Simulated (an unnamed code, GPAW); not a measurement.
# Geometry or basis: what sets the conductance of hexatriene-1,6-dithiol between two Al chains, part 2 of 4

How well does hexatriene-1,6-dithiol between two Al chains conduct once its atoms have relaxed, and how much do cheaper levels lose?

GPAW 26.7.0 and the unnamed code; unnamed-code plane waves; relaxation of the junction with the lead ends held; PAW set soft_1 (the session's first sound run).

So far. Step 2 (Relaxing the atoms): The relaxation lowered the energy of the cell by 1.58 eV.

## Step 3: Plane waves, PBE

Plane waves give the reference curve, free of the bias of atom-centred orbitals.

This step: unnamed-code plane waves; Landauer transmission by layers, zero bias; PAW set soft_1 (unnamed code).

The input, input.yaml:

```yaml
crystal:
  lattice:
    - [12.0667901534, 0.0, 0.0]
    - [0.0, 9.0, 0.0]
    - [0.0, 0.0, 41.553383848]
  atoms:
    - { symbol: Al, position: [0.5, 0.5, 0.0288785145] }
    - { symbol: Al, position: [0.5, 0.5, 0.0866355436] }
    - { symbol: Al, position: [0.5, 0.5, 0.1443925727] }
    - { symbol: Al, position: [0.5, 0.5, 0.2021496018] }
    - { symbol: Al, position: [0.5, 0.5, 0.2599066309] }
    - { symbol: Al, position: [0.3752058224, 0.5009983206, 0.3098429896] }
    - { symbol: Al, position: [0.4415505053, 0.5003365052, 0.3697969555] }
    - { symbol: S, position: [0.2948981656, 0.5001839374, 0.4033398094] }
    - { symbol: C, position: [0.3324766193, 0.4993576744, 0.4440344907] }
    - { symbol: H, position: [0.508777194, 0.5013061714, 0.4431404382] }
    - { symbol: H, position: [0.2590071726, 0.4982062183, 0.4594601075] }
    - { symbol: C, position: [0.4341364149, 0.5000294811, 0.4581595168] }
    - { symbol: C, position: [0.4491547831, 0.4990230263, 0.4923431738] }
    - { symbol: H, position: [0.6248123705, 0.5010350591, 0.492805034] }
    - { symbol: H, position: [0.3739292375, 0.497601677, 0.507101817] }
    - { symbol: C, position: [0.5495967354, 0.4995898821, 0.5075663391] }
    - { symbol: C, position: [0.5646323426, 0.4981239428, 0.5417493898] }
    - { symbol: H, position: [0.7397596559, 0.5001159271, 0.5404336028] }
    - { symbol: H, position: [0.4900064671, 0.4963792232, 0.5567709389] }
    - { symbol: C, position: [0.6663094105, 0.4985284664, 0.5558650215] }
    - { symbol: S, position: [0.7039426011, 0.4960525902, 0.5965531291] }
    - { symbol: Al, position: [0.557441316, 0.50180835, 0.63012871] }
    - { symbol: Al, position: [0.6242583301, 0.496607595, 0.6900348359] }
    - { symbol: Al, position: [0.5, 0.5, 0.7400933691] }
    - { symbol: Al, position: [0.5, 0.5, 0.7978503982] }
    - { symbol: Al, position: [0.5, 0.5, 0.8556074273] }
    - { symbol: Al, position: [0.5, 0.5, 0.9133644564] }
    - { symbol: Al, position: [0.5, 0.5, 0.9711214855] }
kpoints:
  mp_grid: { grid: [1, 1, 2] }
hamiltonian:
  xc: pbe
  pseudopotentials: { kind: paw, paw: { folder: soft_1 } }
scf:
  occupations: { method: fermi_dirac, width: 0.1 }
output:
  transmission:
    leads: [[0, 1]]
    e_range: [-2, 2]
    de: 0.025
    kmesh: [1, 1]
    reduced_basis: true
  write_potential: true
  write_density: true
  volumetric_format: npy
  elf: true
```

The run is started by

```
dft run input.yaml --threads 4 --pin off --max-ram 8192MiB --backend cpu --events-out ev --progress --plain --runs-dir out
```

Numbers of over 12 decimals in the logs are rounded to 6 here.

Output:

```text
[...]
Crystal: 28 atoms, lattice volume = 4512.744 Å³
Basis set: ecut = 420 eV, 88173 PW (Γ)
Bands: 70, of which v1, the nominal top of the filled ones, is band 42 counted from 1 (41 counted from 0)
Symmetry: 1 space group operations
[...]
k-points: 2
[...]
SCF iter   1: F=—  HF=-10917.519930 eV  |F-HF|=—  |Δ(HF+E_count)|=         —  Δρ=2.45e-2  dr2=6.70e1  ethr=3.10e-3  ⟨swp⟩=22.0  Hψ=1130  notcnv=0
[...]
SCF iter  16: F=-10904.572913 eV  HF=-10904.572913 eV  |F-HF|=4.64e-9  |Δ(HF+E_count)|=   1.63e-8  Δρ=4.85e-7  dr2=2.36e-8  ethr=1.19e-10  ⟨swp⟩=32.0  Hψ=871  notcnv=0
SCF 1 converged in 16 iterations: F = -10904.572913 eV  dr2 = 2.36e-8
[...]
transmission: 52 of 312 steps passed
transmission: 104 of 312 steps passed
[...]
transmission: 312 of 312 steps passed
WARN: The output density's exchange-correlation potential varies sharply where the density is thin. Do not read a vacuum level from v_tot or v_xc, or from such a field of the output density. On a cell that repeats whose density bears no net charge and no dipole along the vacuum's axis use v_es (v_loc + v_h of the components); under efield.dipole_correction with no amplitude use v_es + v_field, which holds any externa [...]
SCF converged after 16 iterations
Free energy (F): -10904.572913 eV
[...]
Internal energy: -10903.941170 eV  (E = F + TS)
E sigma→0 (E₀):  -10904.257042 eV
Entropy (-TS):   -0.631743 eV (-22.562 meV/atom)
Fermi energy:    -3.273849 eV
[...]
--- Band table (eV) ---
  k-point 0: bands = [... 38 lower, -3.6123, -3.4998, -3.4539, -3.3184, -3.2492, -3.1242, -3.0000, -2.8105, ... 24 higher]
  k-point 1: bands = [... 38 lower, -3.6122, -3.4907, -3.4544, -3.3377, -3.2480, -3.0928, -3.0016, -2.8589, ... 24 higher]
--- Transmission ---
  basis      : 959 plane waves across, 52 finite elements along
  points     : 1, standing for a mesh of 1 x 1
  filling    : by the input's occupations and mesh, since the crystals that have channels conduct as metals do. If one of these is a semiconductor, that mesh has misplaced its level
  energies   : 161 from -2.000000 to 2.000000 eV about the Fermi level, 0.025000 eV apart; the leads are filled to 0.000000 eV, and channels, transmission and decay are at 0.000000 eV
  crystal 0  : Al1, at the sites [0, 1], period 2.4000 Å, over 24.00 Å; its Hamiltonian steps by up to 3.3 meV
    offset         : up to 0.0000 Å between an atom of the period and one for which it stands
    filled         : 10.8 meV over the level at which it is neutral
    channels       : 2.000000e0 a spin
    conductance    : 1.4269e14 S/m² at 300 K; may be off by some 0.0 % by where its bands' edges are placed, 0.0 % from the distance to neutral
  junction   : crystal 0 to crystal 0, 0.70 to 39.85 Å
    transmission   : 2.935784e-2 a spin
    error estimate : 9.921153e-6 a spin from the reduction of the transverse basis, at the most 5.662271e-4 at 1.775000 eV
    conductance    : 2.0733e12 S/m² at 300 K (2.0734e12 on every other energy)
    error estimate : 0.0 % from the energy spacing and 0.0 % from band edges of the leads and from resonances (wavevectors taken as independent; lower de), 0.1 % from the reduction of the transverse basis, 1.4 % from the steps of its leads' Hamiltonians or their offsets (lay more layers), 2.4 % from the distance to neutral
    resistance     : 4.7532e-1 Ω µm² beyond half of each lead's own
```

Run time: 3.1 min. Hardware: 4 threads of Arm Neoverse V2, shared host; peak memory 4.3 GiB; 6.3 min of CPU time.

The column dr2 measures how far the density is from self-consistency, as an energy; F and HF (Harris–Foulkes) agree once it is small.

Numbers from this step:

| Item | Value |
| --- | --- |
| free energy | -10904.5729 eV |
| lead level | 0 eV from the Fermi level |
| transmission at the Fermi level (one spin) | 0.02936 |
| open channels of the lead at the Fermi level (one spin) | 2 |
| step of the potential along the lead | 3.3 meV |
| offset of the lead | 0 Å |
| filling of the lead less its bulk value, in size | 10.8 meV |
| conductance | 0.02906 G₀ |

One spin. Transmission, zone mean against energy, zero at the Fermi level:

| energy (eV) | transmission, zone mean |
| --- | --- |
| -2.000 | 2.7e-5 |
| -1.900 | 3.2e-5 |
| -1.800 | 4.3e-5 |
| -1.700 | 6.5e-5 |
| -1.600 | 9.1e-5 |
| -1.500 | 7.8e-5 |
| -1.400 | 3.0e-5 |
| -1.300 | 5.4e-6 |
| -1.200 | 0 |
| -1.100 | 0 |
| -1.000 | 0 |
| -0.900 | 0 |
| -0.800 | 0 |
| -0.700 | 0 |
| -0.600 | 0 |
| -0.500 | 0 |
| -0.400 | 0 |
| -0.300 | 0.00362 |
| -0.200 | 0.0113 |
| -0.100 | 0.0216 |
| 0.000 | 0.0294 |
| 0.100 | 0.0344 |
| 0.200 | 0.0402 |
| 0.300 | 0.0492 |
| 0.400 | 0.0623 |
| 0.500 | 0.0791 |
| 0.600 | 0.0972 |
| 0.700 | 0.114 |
| 0.800 | 0.128 |
| 0.900 | 0.141 |
| 1.000 | 0.155 |
| 1.100 | 0.176 |
| 1.200 | 0.208 |
| 1.300 | 0.260 |
| 1.400 | 0.344 |
| 1.500 | 0.480 |
| 1.600 | 0.681 |
| 1.700 | 0.900 |
| 1.800 | 1.00 |
| 1.900 | 0.927 |
| 2.000 | 0.795 |

One spin. Table of open channels, zone mean by energy, zero at the Fermi level:

| energy (eV) | open channels, zone mean |
| --- | --- |
| -2.000 | 1 |
| -1.900 | 1 |
| -1.800 | 1 |
| -1.700 | 1 |
| -1.600 | 1 |
| -1.500 | 1 |
| -1.400 | 1 |
| -1.300 | 1 |
| -1.200 | 0 |
| -1.100 | 0 |
| -1.000 | 0 |
| -0.900 | 0 |
| -0.800 | 0 |
| -0.700 | 0 |
| -0.600 | 0 |
| -0.500 | 0 |
| -0.400 | 0 |
| -0.300 | 2 |
| -0.200 | 2 |
| -0.100 | 2 |
| 0.000 | 2 |
| 0.100 | 2 |
| 0.200 | 2 |
| 0.300 | 2 |
| 0.400 | 2 |
| 0.500 | 2 |
| 0.600 | 2 |
| 0.700 | 2 |
| 0.800 | 2 |
| 0.900 | 2 |
| 1.000 | 3 |
| 1.100 | 3 |
| 1.200 | 3 |
| 1.300 | 3 |
| 1.400 | 3 |
| 1.500 | 3 |
| 1.600 | 3 |
| 1.700 | 3 |
| 1.800 | 3 |
| 1.900 | 3 |
| 2.000 | 3 |

Crystal 0, spin -, k parallel (0, 0); distinct values, listed up to 1.5 1/Å. Im kz of the slowest decaying states against energy, zero at the Fermi level:

| energy (eV) | decay 1 (Å⁻¹) | decay 2 (Å⁻¹) | decay 3 (Å⁻¹) | decay 4 (Å⁻¹) |
| --- | --- | --- | --- | --- |
| -2.000 | 0.671 | 0.674 | 1.16 | 1.26 |
| -1.800 | 0.628 | 0.631 | 1.14 | 1.24 |
| -1.600 | 0.581 | 0.584 | 1.12 | 1.22 |
| -1.400 | 0.530 | 0.534 | 1.10 | 1.20 |
| -1.200 | 0.0341 | 0.475 | 0.478 | 1.07 |
| -1.000 | 0.0782 | 0.411 | 0.415 | 1.05 |
| -0.800 | 0.0994 | 0.336 | 0.341 | 1.02 |
| -0.600 | 0.112 | 0.238 | 0.245 | 0.995 |
| -0.400 | 0.0162 | 0.0607 | 0.119 | 0.968 |
| -0.200 | 0.121 | 0.941 | 1.06 | 1.12 |
| 0.000 | 0.119 | 0.913 | 1.03 | 1.10 |
| 0.200 | 0.113 | 0.884 | 1.01 | 1.08 |
| 0.400 | 0.102 | 0.853 | 0.982 | 1.05 |
| 0.600 | 0.0840 | 0.822 | 0.955 | 1.03 |
| 0.800 | 0.0542 | 0.789 | 0.927 | 1.00 |
| 1.000 | 0.755 | 0.898 | 0.974 | 0.976 |
| 1.200 | 0.719 | 0.868 | 0.947 | 0.948 |
| 1.400 | 0.682 | 0.838 | 0.919 | 0.920 |
| 1.600 | 0.642 | 0.806 | 0.890 | 0.890 |
| 1.800 | 0.599 | 0.772 | 0.860 | 0.860 |
| 2.000 | 0.553 | 0.737 | 0.828 | 0.829 |

Crystal 0, spin -, k parallel (0, 0). Re kz of states that move upwards against energy, zero at the Fermi level:

| energy (eV) | channel 1 (Å⁻¹) | channel 2 (Å⁻¹) | channel 3 (Å⁻¹) |
| --- | --- | --- | --- |
| -2.000 | 1.13 | - | - |
| -1.900 | 1.15 | - | - |
| -1.800 | 1.16 | - | - |
| -1.700 | 1.18 | - | - |
| -1.600 | 1.20 | - | - |
| -1.500 | 1.22 | - | - |
| -1.400 | 1.24 | - | - |
| -1.300 | 1.27 | - | - |
| -1.200 | - | - | - |
| -1.100 | - | - | - |
| -1.000 | - | - | - |
| -0.900 | - | - | - |
| -0.800 | - | - | - |
| -0.700 | - | - | - |
| -0.600 | - | - | - |
| -0.500 | - | - | - |
| -0.400 | - | - | - |
| -0.300 | 0.156 | 0.167 | - |
| -0.200 | 0.229 | 0.237 | - |
| -0.100 | 0.284 | 0.290 | - |
| 0.000 | 0.330 | 0.335 | - |
| 0.100 | 0.370 | 0.375 | - |
| 0.200 | 0.406 | 0.410 | - |
| 0.300 | 0.440 | 0.443 | - |
| 0.400 | 0.471 | 0.474 | - |
| 0.500 | 0.500 | 0.503 | - |
| 0.600 | 0.527 | 0.530 | - |
| 0.700 | 0.553 | 0.556 | - |
| 0.800 | 0.578 | 0.581 | - |
| 0.900 | 0.602 | 0.605 | - |
| 1.000 | -1.26 | 0.625 | 0.627 |
| 1.100 | -1.24 | 0.647 | 0.649 |
| 1.200 | -1.22 | 0.668 | 0.671 |
| 1.300 | -1.20 | 0.689 | 0.691 |
| 1.400 | -1.19 | 0.709 | 0.711 |
| 1.500 | -1.17 | 0.729 | 0.731 |
| 1.600 | -1.16 | 0.748 | 0.750 |
| 1.700 | -1.15 | 0.767 | 0.769 |
| 1.800 | -1.14 | 0.785 | 0.787 |
| 1.900 | -1.12 | 0.803 | 0.804 |
| 2.000 | -1.11 | 0.820 | 0.822 |

The electrostatic potential energy of an electron (with the applied field's), less the Fermi level, planar mean oscillates, so the rows of the table below give means over windows of 2.31 Å about each position, cut where the curve ends. Its first 14 maxima inside the range that stand out by 2 % of the span (Å: eV): 2.5: 3.94, 3.6: 3.47, 4.8: 3.94, 7.2: 3.94, 9.5: 3.89, 11.8: 3.63, 14.1: 3.90, 17.7: 3.84, 19.8: 3.79, 21.8: 3.79, 23.8: 3.84, 27.4: 3.89, 29.7: 3.63, 32.0: 3.89. Its first 14 minima: 1.4: 3.45, 3.3: 3.44, 3.9: 3.44, 5.8: 3.44, 8.7: 3.43, 11.1: 3.34, 12.6: 3.34, 16.6: 3.10, 18.8: 2.86, 20.8: 2.86, 22.8: 2.86, 25.0: 3.10, 29.0: 3.34, 30.4: 3.34.

The electrostatic potential energy of an electron (with the applied field's), less the Fermi level, planar mean by z; means over each step:

| z (Å) | electrostatic potential energy of an electron (with the applied field's), less the Fermi level, planar mean (eV) |
| --- | --- |
| 1.16 | 3.63 |
| 3.46 | 3.62 |
| 5.77 | 3.62 |
| 8.08 | 3.61 |
| 10.39 | 3.55 |
| 12.70 | 3.48 |
| 15.01 | 3.54 |
| 17.32 | 3.36 |
| 19.63 | 3.21 |
| 21.94 | 3.22 |
| 24.25 | 3.36 |
| 26.56 | 3.55 |
| 28.87 | 3.47 |
| 31.18 | 3.55 |
| 33.49 | 3.61 |
| 35.80 | 3.62 |
| 38.11 | 3.62 |
| 40.42 | 3.60 |

The valence density, planar mean oscillates, so the rows of the table below give means over windows of 2 Å about each position, cut where the curve ends. Its first 14 maxima inside the range that stand out by 2 % of the span (Å: e/Å³): 2.3: 0.0131, 4.8: 0.0131, 7.1: 0.0132, 9.4: 0.0132, 11.8: 0.0152, 16.4: 0.0404, 18.8: 0.0663, 20.8: 0.0663, 22.8: 0.0663, 25.1: 0.0404, 29.7: 0.0151, 32.2: 0.0132, 34.5: 0.0132, 36.8: 0.0131. Its first 14 minima: 1.2: 0.00940, 3.6: 0.00938, 5.9: 0.00944, 8.4: 0.00953, 10.7: 0.0101, 13.0: 0.0104, 17.6: 0.0242, 19.8: 0.0278, 21.8: 0.0278, 24.0: 0.0242, 28.6: 0.0104, 30.9: 0.0100, 33.2: 0.00953, 35.6: 0.00944.

Valence density, planar mean against z; means over each step:

| z (Å) | valence density, planar mean (e/Å³) |
| --- | --- |
| 0 | 0.0119 |
| 2 | 0.0117 |
| 4 | 0.0113 |
| 6 | 0.0112 |
| 8 | 0.0114 |
| 10 | 0.0118 |
| 12 | 0.0132 |
| 14 | 0.0113 |
| 16 | 0.0265 |
| 18 | 0.0410 |
| 20 | 0.0451 |
| 22 | 0.0452 |
| 24 | 0.0352 |
| 26 | 0.0206 |
| 28 | 0.0112 |
| 30 | 0.0130 |
| 32 | 0.0119 |
| 34 | 0.0117 |
| 36 | 0.0113 |
| 38 | 0.0112 |
| 40 | 0.0113 |

Electrostatic potential energy in the ca plane at fractional y = 0.496, with atoms of Al and S and C and H within 0.2 Å of it. With pseudopotentials it is smooth inside the atoms' cores, unlike the true potential.

Values in eV, 13 rows by 16 columns, each cell a mean:
```
  1   1   1   1   1   1   1   1   1   1   1   1   1   1   1   1
  1   1   1   1   0   1   1   1   1   1   1   1   1   1   1   1
  1   1   1   0  -1  -3  -1  -5   0   1   1   0   1   1   1   1
  1   1   0   0  -5 -27 -19 -39 -13   0  -2  -7  -2   0   1   1
  0   0  -4 -15  -4 -32 -21 -25 -13  -7 -11  -9  -9  -1   0  -1
 -2  -3  -3 -32 -30 -35  -3  -4 -11 -12 -10 -14 -10 -13  -6 -12
 -6 -26 -16 -31 -10 -21  -7  -2 -12 -10  -1  -2 -11  -6 -13 -11
 -4 -34 -25 -30  -3  -1  -1   0  -1   0   1   1  -3 -11  -4  -9
-25 -32  -3 -10  -3   0   0   1   1   1   1   1   0   0   0   0
-13 -22  -5   0   0   1   1   1   1   1   1   1   1   1   1   1
  0  -1  -1   0   1   1   1   1   1   1   1   1   1   1   1   1
  1   1   1   1   1   1   1   1   1   1   1   1   1   1   1   1
  1   1   1   1   1   1   1   1   1   1   1   1   1   1   1   1
```
Columns run along c (16.0 Å, from fractional 0.42 to 0.81 of the cell; values clipped at the 3rd and 97th percentile), rows up along a (12.1 Å). Atoms in or near the plane, at fractional coordinates: C at (0.44, 0.33), H at (0.44, 0.51), H at (0.46, 0.26), C at (0.46, 0.43), C at (0.49, 0.45), H at (0.49, 0.62), H at (0.51, 0.37), C at (0.51, 0.55), C at (0.54, 0.56), H at (0.54, 0.74), H at (0.56, 0.49), C at (0.56, 0.67), S at (0.60, 0.70), Al at (0.63, 0.56) and more.

Valence density in the ca plane at fractional y = 0.496, with atoms of Al and S and C and H within 0.2 Å of it. It is the smooth field of the valence electrons, not physical close to the nuclei.

Ten even steps from '0' (0.0 e/Å³) to '9' (2.1 e/Å³), each cell a mean:
```
00000000000000000000000000000000000000000000
00000000000000000000000000000000000000000000
00000000000000000000000000000000000000000000
00000000000000000000000000000000000000000000
00000000000000000000000011000000000000000000
00000000000000000133101244310000000000000000
00000000000000000277534433420000000000000000
00000000000000000148876534531000000000000000
00000000000035311259853334321000110000000000
00000000000147754589621011110001110001110000
00000001100026888888510000000001100001111001
00000027521148964357730000000000000000110001
00000026876679731013520000000000000000000001
01000015888888730000000000000000000000000000
12211137974236841000000000000000000000000000
24544468841001320000000000000000000000000000
34325567851000000000000000000000000000000000
24444223672000000000000000000000000000000000
02331000110000000000000000000000000000000000
00000000000000000000000000000000000000000000
00000000000000000000000000000000000000000000
00000000000000000000000000000000000000000000
00000000000000000000000000000000000000000000
00000000000000000000000000000000000000000000
```
Columns run along c (16.0 Å, from fractional 0.38 to 0.77 of the cell), rows up along a (12.1 Å). Atoms in or near the plane, at fractional coordinates: S at (0.40, 0.29), C at (0.44, 0.33), H at (0.44, 0.51), H at (0.46, 0.26), C at (0.46, 0.43), C at (0.49, 0.45), H at (0.49, 0.62), H at (0.51, 0.37), C at (0.51, 0.55), C at (0.54, 0.56), H at (0.54, 0.74), H at (0.56, 0.49), C at (0.56, 0.67), S at (0.60, 0.70) and more.

ELF in the ca plane at fractional y = 0.496, with atoms of Al and S and C and H within 0.2 Å of it. It is the smooth field of the valence electrons, not physical close to the nuclei.

Ten even steps from '0' (0.00 × 1e-1) to '9' (9.98 × 1e-1), each cell a mean:
```
00000000000000000000000000000000000000000000
00000000000000000000000000000000000000011000
00000000000000000000000000000001000000233210
00000000000000000000000000000025641001577631
00000000000000000000000000000048996103789862
00000000000001110000000001100039999524789873
11111100000023442000000015752016999757512673
23444310001357774100000017999501474268613774
56676531012689987200000006999831366456668884
77888741125899998300265202799766547741257741
44689852137999999501699820255148714641025415
15379862258999998511799962368656579995016776
12489964478964546410489757734741169996016999
34899842589953226520146227834762027983016999
35788523499961378753358864469998201330004899
23678544699742588657742552039999500000003788
12478889998511475016854786104899600000001466
01368999997201477556548999600134200000000233
00247899874000479997315999820000000000000000
00135677741000268885101589720000000000000000
00012344310000135653000023310000000000000000
00000111000000012221000000000000000000000000
00000000000000000000000000000000000000000000
00000000000000000000000000000000000000000000
```
Columns run along c (16.0 Å, from fractional 0.25 to 0.64 of the cell), rows up along a (12.1 Å). Atoms in or near the plane, at fractional coordinates: Al at (0.26, 0.50), Al at (0.31, 0.38), Al at (0.37, 0.44), S at (0.40, 0.29), C at (0.44, 0.33), H at (0.44, 0.51), H at (0.46, 0.26), C at (0.46, 0.43), C at (0.49, 0.45), H at (0.49, 0.62), H at (0.51, 0.37), C at (0.51, 0.55), C at (0.54, 0.56), H at (0.54, 0.74) and more.

T at the Fermi level is 0.0294 of 2 open channels a spin.

(Part 2 of 4 ends here.)

[Logs are printed without paths, hosts, clocks, repeated set-up lines and the standing remarks that a program may print on its own settings, such as how far it seeks lower states.]

[Hosts, paths, dates, database ids (printed as entryN), source tags and the programs' standing remarks are cut or masked in the printed files.]
